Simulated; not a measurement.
# Σ5 (210) boundary in fcc Pt with Al (substitutional): structure and resistance

Wanted: what the Σ5 (210) boundary in fcc Pt with Al (substitutional) costs an interconnect.

Main program and level: unnamed code; plane-wave DFT, PBE, PAW files; relaxation of a bicrystal slab with its lowest layers held; PAW set soft_1, in the first sound run; inputs show where later runs differ.

**1. Starting point**

The cell holds 21 atoms: 20 Pt and 1 Al. Its edges and angles: a = 4.803 Å, b = 3.922 Å, c = 29.416 Å, α = 90.0°, β = 90.0°, γ = 65.9°. It derives from Pt. built on the (2 1 0) plane; 2 overlapping atoms removed and the grains opened by 0 Å. Vacuum lies along c.

**2. Relaxing the bicrystal**

The boundary is built by mirroring the lower grain in the boundary plane and removing any atoms that overlap; then the Al is put in at the boundary. A thin bicrystal slab is relaxed first, with the lowest layers held and the upper grain free to shift and open.

Contents of input.yaml:

```yaml
crystal:
  lattice:
    - [4.8032044366, 0.0, 0.0]
    - [1.6010681455, 3.58009721, 0.0]
    - [0.0, 0.0, 29.4157639274]
  atoms:
    - { symbol: Pt, position: [0.6, 0.7, 0.1699768876] }
    - { symbol: Pt, position: [0.2, 0.4, 0.1997888327] }
    - { symbol: Pt, position: [0.8, 0.1, 0.2296007779] }
    - { symbol: Pt, position: [0.4, 0.8, 0.259412723] }
    - { symbol: Pt, position: [0.0, 0.5, 0.2892246681] }
    - { symbol: Pt, position: [0.6, 0.2, 0.3190366132] }
    - { symbol: Pt, position: [0.2, 0.9, 0.3488485583] }
    - { symbol: Pt, position: [0.8, 0.6, 0.3786605034] }
    - { symbol: Pt, position: [0.4, 0.3, 0.4084724485] }
    - { symbol: Al, position: [0.0, 0.0, 0.4382843936] }
    - { symbol: Pt, position: [0.8, 0.6, 0.4979082838] }
    - { symbol: Pt, position: [0.2, 0.9, 0.5277202289] }
    - { symbol: Pt, position: [0.6, 0.2, 0.557532174] }
    - { symbol: Pt, position: [0.0, 0.5, 0.5873441191] }
    - { symbol: Pt, position: [0.4, 0.8, 0.6171560642] }
    - { symbol: Pt, position: [0.8, 0.1, 0.6469680093] }
    - { symbol: Pt, position: [0.2, 0.4, 0.6767799544] }
    - { symbol: Pt, position: [0.6, 0.7, 0.7065918995] }
    - { symbol: Pt, position: [0.0, 0.0, 0.7364038446] }
    - { symbol: Pt, position: [0.4, 0.3, 0.7662157897] }
    - { symbol: Pt, position: [0.8, 0.6, 0.7960277348] }
kpoints:
  mp_grid: { grid: [7, 7, 1] }
hamiltonian:
  xc: pbe
  pseudopotentials: { kind: paw, paw: { folder: soft_1 } }
scf:
  occupations: { method: fermi_dirac, width: 0.1 }
relax:
  f_tol: 0.03
  max_steps: 80
  constraints: [{ sites: [0, 1, 2, 3] }]
```

On the command line:

```console
> dft run input.yaml --threads 4 --pin off --max-ram 15360MiB --backend cpu --events-out ev --progress --plain --runs-dir out
```

Numbers of over 12 decimals in the logs are rounded to 6 here.

The program printed:

```text
Engine: dft, x86_64-unknown-linux-gnu
Pseudopotentials: kind: paw
Pseudopotential: Pt, paw, valence charge 18, recommended cutoff 420 eV (normal), soft_1/Pt.paw
Pseudopotential: Al, paw, valence charge 3, recommended cutoff 420 eV (normal), soft_1/Al.paw
Functional definition: PBE
  parameter kappa = 0.804
  parameter beta = 0.066725
  exchange = pbe_x(kappa = kappa, mu = beta*pi^2/3)
  correlation = pbe_c(beta = beta)
Crystal: 21 atoms, lattice volume = 505.832 Å³
Basis set: ecut = 420 eV, 9823 PW (Γ), exchange–correlation on 72×54×400 points (8 copies of the dense FFT grid, shifted against one another)
Bands: 218, of which v1, the nominal top of the filled ones, is band 182 counted from 1 (181 counted from 0)
Symmetry: 2 space group operations
Space group: Cm (ITA 8), of the structure as read, at distance tolerance 8.0e-5 Å
k-points: 16 of 49 (time reversal used)
Non-local potential: Pt, projectors of the file, l = 0: 3, l = 1: 2, l = 2: 2, l = 3: 1
Non-local potential: Al, projectors of the file, l = 0: 2, l = 1: 2, l = 2: 1
PAW form: soft (Blöchl's): semilocal exchange-correlation on the pseudo side does not see the compensation charge
PAW one-centre angular grid: Pt, 590 points (default); XC on 64 Gauss nodes
PAW one-centre angular grid: Al, 110 points (default); XC on 64 Gauss nodes
Initial density: superposition of atomic densities (neutral atoms: chi_scale 0, normalization atom)
Initial wavefunctions: pseudopotential atomic-orbital guess
Functional: x = pbe(κ = 0.804, μ = 0.219515), c = pbe(β = 0.066725)
SCF iter   1: F=—  HF=-251035.725301 eV  |F-HF|=—  |Δ(HF+E_count)|=         —  Δρ=7.17e-2  dr2=4.88e1  ethr=3.10e-3  ⟨swp⟩=6.0  Hψ=12640  notcnv=0  defer=101
preconditioner: auto → LDOS  [metal: Δε(μ)=0.014 eV  Ē_g=7.327 eV  σ=0.100 eV  W_gap=0.04  n_scr=134 (ndim 8)  ℏωp=23.5 eV  f_vac=0.305  D(μ)=29.94/eV (n_scr^D=296)  β→1.0]
SCF iter   2: F=—  HF=-251034.406974 eV  |F-HF|=—  |Δ(HF+E_count)|=    1.32e0  Δρ=5.98e-2  dr2=1.98e1  ethr=3.10e-3  ⟨swp⟩=3.0  Hψ=8581  notcnv=0  defer=248
SCF iter   3: F=—  HF=-251028.653791 eV  |F-HF|=—  |Δ(HF+E_count)|=    5.75e0  Δρ=1.24e-2  dr2=1.78e0  ethr=3.10e-3  ⟨swp⟩=2.0  Hψ=6704  notcnv=0  defer=267
SCF iter   4: F=—  HF=-251028.427624 eV  |F-HF|=—  |Δ(HF+E_count)|=   2.26e-1  Δρ=2.68e-3  dr2=2.40e-1  ethr=4.90e-4  ⟨swp⟩=2.1  Hψ=5739  notcnv=0  defer=263
SCF iter   5: F=—  HF=-251028.412152 eV  |F-HF|=—  |Δ(HF+E_count)|=   1.55e-2  Δρ=1.33e-3  dr2=2.57e-2  ethr=6.61e-5  ⟨swp⟩=2.2  Hψ=4580  notcnv=0  defer=263
SCF iter   6: F=—  HF=-251028.411428 eV  |F-HF|=—  |Δ(HF+E_count)|=   7.23e-4  Δρ=3.85e-4  dr2=1.78e-3  ethr=7.08e-6  ⟨swp⟩=2.2  Hψ=4600  notcnv=0  defer=263
SCF iter   7: F=—  HF=-251028.410621 eV  |F-HF|=—  |Δ(HF+E_count)|=   8.07e-4  Δρ=1.92e-4  dr2=5.07e-4  ethr=4.91e-7  ⟨swp⟩=2.0  Hψ=4962  notcnv=0  defer=263
SCF iter   8: F=—  HF=-251028.410610 eV  |F-HF|=—  |Δ(HF+E_count)|=   1.13e-5  Δρ=7.56e-5  dr2=9.17e-5  ethr=1.40e-7  ⟨swp⟩=2.3  Hψ=4645  notcnv=0  defer=263
SCF iter   9: F=-251028.410595 eV  HF=-251028.410603 eV  |F-HF|=8.35e-6  |Δ(HF+E_count)|=   6.33e-6  Δρ=2.84e-5  dr2=9.85e-6  ethr=6.20e-9  ⟨swp⟩=4.8  Hψ=11322  notcnv=0
SCF 1 converged in 9 iterations: F = -251028.410595 eV  dr2 = 9.85e-6
  greatest PAW one-centre occupation: 1.000 electrons in one spin orbital (limit 2), on the Pt atom at site 16 (counted from 0), in its partial waves of l = 0
relax step   1: F+E_penalty+E_count = -251028.41059496 eV  Δ(F+E_penalty+E_count) = +0.000e0 eV  max|allowed force component| = 1.464e0 eV/Å  Δτ_max = 0.0000 Å  (9 SCF iters, dr2 threshold 2.25e-5 eV, accepted)
Initial density: handed on by an earlier stage of this run
Initial wavefunctions: those handed on with the density
iter 1 solved again at ethr=1.18e-3 eV; its pass at ethr=3.10e-3 eV (dr2=4.28e0 eV) is discarded
SCF iter   1: F=—  HF=-251029.491049 eV  |F-HF|=—  |Δ(HF+E_count)|=         —  Δρ=1.36e-2  dr2=4.67e0  ethr=1.18e-3  ⟨swp⟩=1.0  Hψ=11584  notcnv=0  defer=268
preconditioner: auto → LDOS  [metal: Δε(μ)=0.006 eV  Ē_g=7.396 eV  σ=0.100 eV  W_gap=0.02  n_scr=134 (ndim 8)  ℏωp=23.5 eV  f_vac=0.304  D(μ)=32.63/eV (n_scr^D=328)  β→1.0]
SCF iter   2: F=—  HF=-251029.409114 eV  |F-HF|=—  |Δ(HF+E_count)|=   8.19e-2  Δρ=4.81e-3  dr2=1.76e-1  ethr=1.18e-3  ⟨swp⟩=2.1  Hψ=3848  notcnv=0  defer=268
SCF iter   3: F=—  HF=-251029.376789 eV  |F-HF|=—  |Δ(HF+E_count)|=   3.23e-2  Δρ=3.14e-3  dr2=1.60e-1  ethr=4.84e-5  ⟨swp⟩=3.1  Hψ=7546  notcnv=0  defer=268
SCF iter   4: F=—  HF=-251029.351222 eV  |F-HF|=—  |Δ(HF+E_count)|=   2.56e-2  Δρ=9.24e-4  dr2=1.19e-2  ethr=4.42e-5  ⟨swp⟩=2.1  Hψ=4978  notcnv=0  defer=268
SCF iter   5: F=—  HF=-251029.349926 eV  |F-HF|=—  |Δ(HF+E_count)|=   1.30e-3  Δρ=4.44e-4  dr2=2.94e-3  ethr=3.27e-6  ⟨swp⟩=2.1  Hψ=4652  notcnv=0  defer=268
SCF iter   6: F=—  HF=-251029.349700 eV  |F-HF|=—  |Δ(HF+E_count)|=   2.26e-4  Δρ=1.51e-4  dr2=3.20e-4  ethr=8.10e-7  ⟨swp⟩=1.9  Hψ=4429  notcnv=0  defer=268
SCF iter   7: F=-251029.349638 eV  HF=-251029.349674 eV  |F-HF|=3.58e-5  |Δ(HF+E_count)|=   2.59e-5  Δρ=5.23e-5  dr2=4.15e-5  ethr=2.75e-8  ⟨swp⟩=3.0  Hψ=12874  notcnv=0
SCF 2 converged in 7 iterations: F = -251029.349638 eV  dr2 = 4.15e-5
  greatest PAW one-centre occupation: 1.000 electrons in one spin orbital (limit 2), on the Pt atom at site 17 (counted from 0), in its partial waves of l = 0
relax step   2: F+E_penalty+E_count = -251029.34963833 eV  Δ(F+E_penalty+E_count) = -9.390e-1 eV  max|allowed force component| = 6.870e-1 eV/Å  Δτ_max = 0.1991 Å  (7 SCF iters, dr2 threshold 1.00e-4 eV, accepted)
iter 1 solved again at ethr=3.45e-4 eV; its pass at ethr=3.10e-3 eV (dr2=1.25e0 eV) is discarded
SCF iter   1: F=—  HF=-251029.799019 eV  |F-HF|=—  |Δ(HF+E_count)|=         —  Δρ=1.16e-2  dr2=1.16e0  ethr=3.45e-4  ⟨swp⟩=1.3  Hψ=11560  notcnv=0  defer=264
preconditioner: auto → LDOS  [metal: Δε(μ)=0.010 eV  Ē_g=7.387 eV  σ=0.100 eV  W_gap=0.02  n_scr=134 (ndim 8)  ℏωp=23.5 eV  f_vac=0.305  D(μ)=32.46/eV (n_scr^D=328)  β→1.0]
SCF iter   2: F=—  HF=-251029.742715 eV  |F-HF|=—  |Δ(HF+E_count)|=   5.63e-2  Δρ=4.45e-3  dr2=1.48e-1  ethr=3.19e-4  ⟨swp⟩=2.0  Hψ=5307  notcnv=0  defer=264
SCF iter   3: F=—  HF=-251029.703222 eV  |F-HF|=—  |Δ(HF+E_count)|=   3.95e-2  Δρ=1.72e-3  dr2=4.20e-2  ethr=4.07e-5  ⟨swp⟩=3.2  Hψ=7401  notcnv=0  defer=269
SCF iter   4: F=—  HF=-251029.695628 eV  |F-HF|=—  |Δ(HF+E_count)|=   7.59e-3  Δρ=5.53e-4  dr2=3.53e-3  ethr=1.16e-5  ⟨swp⟩=2.0  Hψ=4858  notcnv=0  defer=269
SCF iter   5: F=—  HF=-251029.694270 eV  |F-HF|=—  |Δ(HF+E_count)|=   1.36e-3  Δρ=1.95e-4  dr2=7.73e-4  ethr=9.74e-7  ⟨swp⟩=2.0  Hψ=5111  notcnv=0  defer=269
SCF iter   6: F=—  HF=-251029.694226 eV  |F-HF|=—  |Δ(HF+E_count)|=   4.47e-5  Δρ=9.03e-5  dr2=1.46e-4  ethr=2.13e-7  ⟨swp⟩=2.4  Hψ=4934  notcnv=0  defer=269
SCF iter   7: F=-251029.694199 eV  HF=-251029.694219 eV  |F-HF|=2.00e-5  |Δ(HF+E_count)|=   7.00e-6  Δρ=3.97e-5  dr2=2.22e-5  ethr=8.13e-9  ⟨swp⟩=3.2  Hψ=12115  notcnv=0
SCF 3 converged in 7 iterations: F = -251029.694199 eV  dr2 = 2.22e-5
relax step   3: F+E_penalty+E_count = -251029.69419884 eV  Δ(F+E_penalty+E_count) = -3.446e-1 eV  max|allowed force component| = 5.656e-1 eV/Å  Δτ_max = 0.1943 Å  (7 SCF iters, dr2 threshold 2.95e-5 eV, accepted)
[...]
relax step   4: F+E_penalty+E_count = -251029.92184836 eV  Δ(F+E_penalty+E_count) = -2.276e-1 eV  max|allowed force component| = 3.956e-1 eV/Å  Δτ_max = 0.2000 Å  (7 SCF iters, dr2 threshold 7.04e-5 eV, accepted)
[...]
relax step   5: F+E_penalty+E_count = -251029.98048674 eV  Δ(F+E_penalty+E_count) = -5.864e-2 eV  max|allowed force component| = 1.901e-1 eV/Å  Δτ_max = 0.1947 Å  (7 SCF iters, dr2 threshold 7.66e-5 eV, accepted)
[...]
relax step   6: F+E_penalty+E_count = -251029.99124939 eV  Δ(F+E_penalty+E_count) = -1.076e-2 eV  max|allowed force component| = 2.532e-2 eV/Å  Δτ_max = 0.0663 Å  (7 SCF iters, dr2 threshold 8.34e-6 eV, accepted)
iter 1 solved again at ethr=1.54e-9 eV; its pass at ethr=3.10e-3 eV (dr2=5.59e-6 eV) is discarded
SCF iter   1: F=—  HF=-251029.991280 eV  |F-HF|=—  |Δ(HF+E_count)|=         —  Δρ=2.20e-5  dr2=5.58e-6  ethr=1.54e-9  ⟨swp⟩=1.3  Hψ=8219  notcnv=0  defer=272
SCF iter   2: F=—  HF=-251029.991254 eV  |F-HF|=—  |Δ(HF+E_count)|=   2.60e-5  Δρ=1.23e-5  dr2=1.74e-6  ethr=1.54e-9  ⟨swp⟩=2.0  Hψ=4929  notcnv=0  defer=272
SCF iter   3: F=—  HF=-251029.991254 eV  |F-HF|=—  |Δ(HF+E_count)|=   1.92e-8  Δρ=8.95e-6  dr2=9.62e-7  ethr=4.79e-10  ⟨swp⟩=2.0  Hψ=5118  notcnv=0  defer=272
SCF iter   4: F=-251029.991254 eV  HF=-251029.991254 eV  |F-HF|=2.33e-8  |Δ(HF+E_count)|=   1.71e-7  Δρ=1.67e-6  dr2=3.03e-8  ethr=2.75e-11  ⟨swp⟩=3.4  Hψ=13524  notcnv=0
SCF 7 converged in 4 iterations: F = -251029.991254 eV  dr2 = 3.03e-8
relax step   7: F+E_penalty+E_count = -251029.99125393 eV  Δ(F+E_penalty+E_count) = -4.547e-6 eV  max|allowed force component| = 2.542e-2 eV/Å  Δτ_max = 0.0000 Å  (4 SCF iters, accepted)
SCF converged after 4 iterations
Free energy (F): -251029.991254 eV
Harris-Foulkes:  -251029.991254 eV  (|F-HF|=2.33e-8)
Internal energy: -251028.953187 eV  (E = F + TS)
E sigma→0 (E₀):  -251029.472221 eV
Entropy (-TS):   -1.038067 eV (-49.432 meV/atom)
Fermi energy:    12.089396 eV
--- Per-component energies (eV) ---
  E_band       = -6484.209987
  E_kinetic    = 11949.234254
  E_local      = -421789.065228  (includes V_loc(G=0)·N_el)
  E_nonlocal   = 4086.833742
  E_hartree    = 205532.228235
  E_xc         = -4674.317287
  E_vxc        = -5442.714240  (∫ρ·V_xc dr)
  E_paw        = -190145.922743  (= ΣΔE_a)
  E_vpaw       = -6352.963224  (= ΣTr[D̂ρ^β])
  E_aug_tail   = 0.022466  (compensation charges beyond the density's cutoff)
  E_ewald      = 144012.033374
  E_smearing   = -1.038067  (= −TS)
  E_closure    = 0.000000  (closes the sum)
  Σ components = -251029.991254   (vs F -251029.991254, Δ=0.00e0)
--- Forces (eV/Å), atoms counted from 1 ---
  atom   1  Pt    -0.05840379     0.02611897     0.91053945
  atom   2  Pt     0.05767395    -0.02579257    -0.47430761
  atom   3  Pt     0.18205072    -0.08141556    -0.69151502
  atom   4  Pt    -0.19423298     0.08686363     0.25304474
  atom   5  Pt    -0.00101171     0.00045245    -0.01112526
  atom   6  Pt     0.00238270    -0.00106557    -0.01991484
  atom   7  Pt     0.01263680    -0.00565135     0.00609033
  atom   8  Pt     0.01280641    -0.00572720     0.02051909
  atom   9  Pt    -0.00194102     0.00086805     0.02542217
  atom  10  Al    -0.01289133     0.00576518     0.02042237
  atom  11  Pt     0.00887882    -0.00397073     0.00668498
  atom  12  Pt    -0.01868447     0.00835595    -0.02381685
  atom  13  Pt     0.01978111    -0.00884638    -0.01828240
  atom  14  Pt    -0.00974360     0.00435747    -0.02491988
  atom  15  Pt    -0.00174501     0.00078039     0.00280829
  atom  16  Pt     0.00038671    -0.00017294     0.00002312
  atom  17  Pt     0.00213621    -0.00095534    -0.01522197
  atom  18  Pt    -0.00191711     0.00085736    -0.00350609
  atom  19  Pt    -0.00114519     0.00051214    -0.00033124
  atom  20  Pt     0.00272827    -0.00122012     0.01410211
  atom  21  Pt     0.00024744    -0.00011066     0.02321983
  max |Σ_I F_I| component: 6.47e-5 eV/Å
--- Relaxed structure (7 steps of the walk, 7 accepted, 0 SCFs on fresh bases) ---
  F+E_penalty+E_count = -251029.99125393 eV   max|allowed force component| = 2.542e-2 eV/Å
  atoms:
    - { symbol: Pt, position: [0.600000, 0.700000, 0.1699768876] }
    - { symbol: Pt, position: [0.200000, 0.400000, 0.199789] }
    - { symbol: Pt, position: [0.8, 0.100000, 0.2296007779] }
    - { symbol: Pt, position: [0.400000, 0.800000, 0.259412723] }
    - { symbol: Pt, position: [-0.012409, 0.506204, 0.292124] }
    - { symbol: Pt, position: [0.582708, 0.208646, 0.322715] }
    - { symbol: Pt, position: [0.196868, 0.901566, 0.352905] }
    - { symbol: Pt, position: [0.786448, 0.606776, 0.384364] }
    - { symbol: Pt, position: [0.391629, 0.304186, 0.431926] }
    - { symbol: Al, position: [-0.00758356, 0.00379178, 0.431302] }
    - { symbol: Pt, position: [0.791546, 0.604227, 0.478840] }
    - { symbol: Pt, position: [0.201161, 0.899420, 0.509593] }
    - { symbol: Pt, position: [0.586022, 0.206989, 0.540558] }
    - { symbol: Pt, position: [-0.010621, 0.505310, 0.571159] }
    - { symbol: Pt, position: [0.393435, 0.803283, 0.603406] }
    - { symbol: Pt, position: [0.795084, 0.102458, 0.632950] }
    - { symbol: Pt, position: [0.190932, 0.404534, 0.664303] }
    - { symbol: Pt, position: [0.596401, 0.701799, 0.693388] }
    - { symbol: Pt, position: [0.015363, -0.00768172, 0.727707] }
    - { symbol: Pt, position: [0.405204, 0.297398, 0.758089] }
    - { symbol: Pt, position: [0.796836, 0.601582, 0.780219] }
```

It took 5.3 min on 4 threads of Intel Xeon Platinum 8259CL at 2.50GHz (Skylake/Cascade Lake), shared host; peak memory 2.9 GiB.

Relaxation path:

```
step  energy less that of the first step (eV)  largest force component (eV/Å)
   1                                   0.0000                          1.4641
   2                                  -0.9390                          0.6870
   3                                  -1.2836                          0.5656
   4                                  -1.5113                          0.3956
   5                                  -1.5699                          0.1901
   6                                  -1.5807                          0.0253
   7                                  -1.5807                          0.0254
```

Forces are held to the 2 operations that the run works with; a distortion that breaks them can't arise in this run.

The atoms that moved most (Å):

```
atom      dx      dy      dz  length
 Pt9  -0.034   0.015   0.690   0.691
Pt11  -0.034   0.015  -0.561   0.562
Pt12   0.005  -0.002  -0.533   0.533
Pt13  -0.056   0.025  -0.499   0.503
Pt14  -0.043   0.019  -0.476   0.478
Pt21  -0.013   0.006  -0.465   0.465
Pt16  -0.020   0.009  -0.412   0.413
Pt15  -0.026   0.012  -0.404   0.406
```

Numbers from this step:

```
free energy             : -251029.9913 eV
energy at zero smearing : -251029.4722 eV
Fermi energy            : 12.09 eV
```

The largest force component on a free atom ends at 0.025 eV/Å, under the tolerance of 0.03, after 7 steps.

[end of part 1 of 2]

[Logs are printed without paths, hosts, clocks, repeated set-up lines and the standing remarks that a program may print on its own settings, such as how far it seeks lower states.]

[Hosts, paths, dates, database ids (printed as entryN), source tags and the programs' standing remarks are cut or masked in the printed files.]
